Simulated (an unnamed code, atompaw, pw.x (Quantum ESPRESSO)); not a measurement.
aluminium (Al): does the PAW (atompaw) potential hold in the solid?

- Element: Al
- Generator: atompaw 4.2.0.5
- Type: PAW
- Functional: PBEsol
- Relativity: scalar-relativistic
- Frozen core: [Ne]
- Valence charge: 3
- Reference configuration: 3s2 3p1
- Partial waves: 3s (bound): rc 2.90 bohr; 3s channel at 0.3 Ry: rc 2.90 bohr; 3p (bound): rc 2.90 bohr; 3p channel at 0.1 Ry: rc 2.90 bohr; 3d channel at 0.1 Ry: rc 2.90 bohr; 3d channel at 2.25 Ry: rc 2.90 bohr
- Local potential: troulliermartins scheme with l = 3 at 0.5 Ry, radius 2.25 bohr
- Core correction: smooth core density matched at 1.50 bohr
- Augmentation charge: besselshape compensation charge, radius 2.65 bohr; PAW radius 2.90 bohr; waves and projectors: custom polynom2 7 10 vanderbiltortho

Atomic tests: cutoffs needed: 8 Ry and 18 Ry (the cutoffs (Ry, on a coarse ladder) from which the occupation-weighted sum of valence levels, in a spherical-Bessel basis at the reference potential, stays within 10 and 1 mRy of its value at 400 Ry); ghost test: no extra level below or beside the all-electron valence levels (s, p, d, f tested) (spherical-Bessel basis up to 400 Ry, 20 bohr box); lowest eigenvalue of the overlap operator: 0.83 (s channel).

Crystal test: bcc Al in pw.x 7.5, no spin, 14³ k-points, Fermi–Dirac smearing 0.01 Ry, cutoffs 40/400 Ry. The reference is all-electron LAPW (unnamed code) with the same functional, mesh and smearing; V0 and B0 come from Birch–Murnaghan fits to the pressures at five volumes. Errors are pseudo minus all-electron; Δ is the rms difference of the E(V) curves that follow from these fits, minima aligned, over ±6 % about the mean V0. Mesh and smearing are coarse, so the numbers serve the comparison and aren't converged zero-temperature values; the lattice is a test structure that the element need not adopt.

All-electron: a0 = 3.215 Å (V0 = 16.61 Å³/atom), B0 = 72.6 GPa.

How far does the potential miss the all-electron equation of state?

mean pressure error (GPa): +0.40; a0 (Å): 3.220; a0 error (%): +0.16; B0 error (%): +2.7; Δ (meV/atom): 1.4. The largest radius (2.90 bohr) exceeds half the bond length (2.63 bohr), so the spheres overlap, which is one possible source of error among others.

```csv
V (Å³/atom),P all-electron (GPa),P pseudo (GPa)
15.746,4.37,5.00
16.161,2.13,2.61
16.575,0.16,0.54
16.989,-1.55,-1.26
17.404,-3.06,-2.82
```

At the middle volume, how do free energy and pressure move when the wave cutoff is lowered (ecutrho held at 400 Ry)?

```json
{"cutoff (Ry)": "18", "shift of F (meV/atom)": "+10.0", "shift of P (GPa)": "-0.23"}
{"cutoff (Ry)": "24", "shift of F (meV/atom)": "+4.3", "shift of P (GPa)": "-0.10"}
{"cutoff (Ry)": "32", "shift of F (meV/atom)": "+0.9", "shift of P (GPa)": "-0.02"}
```

The run at the middle volume (104 k-points, 10 iterations) took about 9.2 s on one core of a shared host (Intel(R) Xeon(R) 6975P-C, 192 threads, 378 GiB, load 115).
